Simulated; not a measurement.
Input and command of a calculation (plane waves; scalar-relativistic PAW potentials unless the input names others):

```yaml
crystal:
  lattice:
    - [4.6449384023, 0.0, 0.0]
    - [-2.3224692012, 4.0226346554, 0.0]
    - [0.0, 0.0, 28.0]
  atoms:
    - { symbol: In, position: [0.3333333333, 0.6666666667, 0.5138337112] }
    - { symbol: Sb, position: [0.6666666667, 0.3333333333, 0.4861662888] }
  periodic: [true, true, false]
basis:
  ecutwfc: "600 eV"
kpoints:
  mp_grid: { grid: [9, 9, 1] }
hamiltonian:
  xc: pbe
  dispersion: d3bj
scf:
  occupations: { method: gaussian, width: 0.02 }
output:
  forces: true
  eigenvalues: true
  stress: true
efield:
  axis: 3
  amplitude: 0.2
```

```bash
dft run input.yaml --threads 1 --pin off --max-ram 3072MiB --backend cpu --events-out ev --progress --plain --runs-dir out
```

Abridged log:
```
Basis set: ecut = 600 eV, 17511 PW (Γ), exchange–correlation on 80×80×450 points (8 copies of the dense FFT grid, shifted against one another)
Bands: 18, of which v1, the nominal top of the filled ones, is band 14 counted from 1 (13 counted from 0)
Symmetry: 6 space group operations
k-points: 12 of 81 (time reversal used)
SCF iter   1: F=—  HF=-12082.357778 eV  |F-HF|=—  |Δ(HF+E_count)|=         —  Δρ=8.57e-3  dr2=9.75e-1  ethr=3.10e-3  p=0.069 e·Å  V_vac-E_F(+/−)=6.53/4.15 eV  ⟨swp⟩=11.6  Hψ=1705  notcnv=0
efield: sawtooth ramp at fractional position 0.7857 (placed from the atoms, in the widest stretch of the axis that holds none; the zero of the levels goes with the place), width 0.4286; the density the first Hamiltonian is built on has a dipole p = 0.069 e·Å; `efield.dipole_correction` is off, so that where the cell repeats along the axis the dipole's images put a field D = 2.40e-2 V/Å through it; the planar-averaged density in the ramp window peaks in size at 6.1e-8 e/Å³
SCF iter   2: F=—  HF=-12082.254368 eV  |F-HF|=—  |Δ(HF+E_count)|=   1.03e-1  Δρ=5.30e-3  dr2=7.09e-1  ethr=3.10e-3  p=0.251 e·Å  V_vac-E_F(+/−)=4.88/4.26 eV  ⟨swp⟩=5.3  Hψ=580  notcnv=0
SCF iter   3: F=—  HF=-12082.156152 eV  |F-HF|=—  |Δ(HF+E_count)|=   9.82e-2  Δρ=3.15e-3  dr2=1.30e-1  ethr=2.53e-3  p=0.097 e·Å  V_vac-E_F(+/−)=5.67/3.55 eV  ⟨swp⟩=5.0  Hψ=617  notcnv=0
SCF iter   4: F=—  HF=-12082.138272 eV  |F-HF|=—  |Δ(HF+E_count)|=   1.79e-2  Δρ=1.27e-3  dr2=1.29e-2  ethr=4.64e-4  p=0.137 e·Å  V_vac-E_F(+/−)=5.30/3.57 eV  ⟨swp⟩=3.2  Hψ=438  notcnv=0
SCF iter   5: F=—  HF=-12082.137770 eV  |F-HF|=—  |Δ(HF+E_count)|=   5.02e-4  Δρ=4.04e-4  dr2=4.68e-4  ethr=4.62e-5  p=0.146 e·Å  V_vac-E_F(+/−)=5.16/3.52 eV  ⟨swp⟩=4.2  Hψ=533  notcnv=0
SCF iter   6: F=—  HF=-12082.137818 eV  |F-HF|=—  |Δ(HF+E_count)|=   4.76e-5  Δρ=1.13e-4  dr2=8.91e-5  ethr=1.67e-6  p=0.147 e·Å  V_vac-E_F(+/−)=5.15/3.51 eV  ⟨swp⟩=2.8  Hψ=434  notcnv=0
SCF iter   7: F=—  HF=-12082.137790 eV  |F-HF|=—  |Δ(HF+E_count)|=   2.78e-5  Δρ=4.05e-5  dr2=9.49e-6  ethr=3.18e-7  p=0.147 e·Å  V_vac-E_F(+/−)=5.14/3.51 eV  ⟨swp⟩=2.2  Hψ=387  notcnv=0
SCF iter   8: F=—  HF=-12082.137787 eV  |F-HF|=—  |Δ(HF+E_count)|=   2.87e-6  Δρ=1.40e-5  dr2=8.60e-7  ethr=3.39e-8  p=0.147 e·Å  V_vac-E_F(+/−)=5.14/3.51 eV  ⟨swp⟩=3.5  Hψ=486  notcnv=0
SCF iter   9: F=—  HF=-12082.137787 eV  |F-HF|=—  |Δ(HF+E_count)|=   1.39e-7  Δρ=4.85e-6  dr2=1.06e-7  ethr=3.07e-9  p=0.147 e·Å  V_vac-E_F(+/−)=5.14/3.51 eV  ⟨swp⟩=2.8  Hψ=440  notcnv=0
SCF iter  10: F=-12082.137787 eV  HF=-12082.137787 eV  |F-HF|=6.33e-10  |Δ(HF+E_count)|=   2.81e-8  Δρ=4.46e-7  dr2=1.01e-9  ethr=3.57e-10  p=0.147 e·Å  V_vac-E_F(+/−)=5.14/3.51 eV  ⟨swp⟩=9.8  Hψ=1185  notcnv=0
SCF 1 converged in 10 iterations: F = -12082.137787 eV  dr2 = 1.01e-9
SCF converged after 10 iterations
Free energy (F): -12082.137787 eV
Harris-Foulkes:  -12082.137787 eV  (|F-HF|=6.33e-10)
Internal energy: -12082.137787 eV  (E = F + TS)
E sigma→0 (E₀):  -12082.137787 eV
Fermi energy:    -4.399459 eV
Dipole field:    D = 0.050989 V/Å  (p = 0.147423 e·Å, saw-weighted)
Work function:   not extracted (applied field tilts the vacuum); planar V_es + V_field profile in the machine report
Levels:          The Fermi level and band energies are counted from a zero that moves with the ramp; work functions are not
  E_disp       = -0.282562  (pairwise vdW)
--- Forces (eV/Å), atoms counted from 1 ---
  atom   1  In     0.00000000     0.00000000     0.02042856
  atom   2  Sb     0.00000000     0.00000000    -0.02042562
--- 2D stress c σ (N/m, compression-positive) ---
        0.007131       0.000000       0.000000
        0.000000       0.007131       0.000000
        0.000000       0.000000       0.000000
  P = ½ c Tr σ = 0.0071 N/m
```

Apart from outputs and empty bands, the input differs from a reference run on usual settings in basis.ecutwfc: 420 → "600 eV". The reference, at the same geometry (not necessarily relaxed), gave largest force 0.021 eV/Å, gap on the mesh 0.75 eV. This run converged in 10 SCF iterations (reference: 10) with an energy at zero smearing 1.43 meV/atom below the reference's, largest force 0.020 eV/Å, gap on the mesh 0.75 eV.

Of two timed runs behind this (inputs of 2 atoms), the shorter took 30 s of wall time and the longer 32 s, on one thread (processor not recorded). For example: PBE+D3(BJ) single point, 30 s. The program was a development build.
